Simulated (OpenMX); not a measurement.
# MgSe in OpenMX: the effect of volume scale

MgSe:

```
Mg Se
1.0
     2.92670    0.00000    0.00000
     0.00000    2.98229    0.00000
     0.00000    0.00000    4.67366
Mg Se
1 1
Direct
  0.00000 0.00000 0.00000
  0.00000 0.50000 0.50000
```

The cell was built by a generator and needn't be a form met in nature.

Alike in all runs:

| Quantity | Value |
| --- | --- |
| Program | OpenMX 3.8.5 |
| Task | single point |
| Functional | PBE |
| Potentials or basis | OpenMX 2013 PBE set, Mg7.0-s3p2d1, Se7.0-s3p2d2, grid cutoff 500 Ry |
| k mesh | 7 × 7 × 5 |
| Occupations | fermi-dirac, width 0.05 eV |
| Spin | no spin polarisation |

| volume scale | pressure (GPa) |
| --- | --- |
| 0.88 | 7.9 |
| 0.92 | 4.9 |
| 0.96 | ? |
| 1 | 0.3 |
| 1.04 | -1.4 |
| 1.08 | -2.8 |

Problem. What does the run with volume scale 0.96 give?

Solution. Pressure 2.3 GPa.

Worked out: A parabola through the other rows of the pressure, of slope -58.2 GPa per unit of volume scale there, gives 2.4 GPa, against the run's 2.3.

Caveats: the basis of atomic orbitals isn't converged, which shifts pressures, moduli and gaps.

Timing: 6 timed runs behind this (PBE single point; inputs of 2 atoms) took 47 to 54 s of wall time each (median 52 s), on one thread of Arm Neoverse V2. Launch command: `openmx MgSe.dat -nt 1 > MgSe.std`. The hosts were shared, so the times are rough.
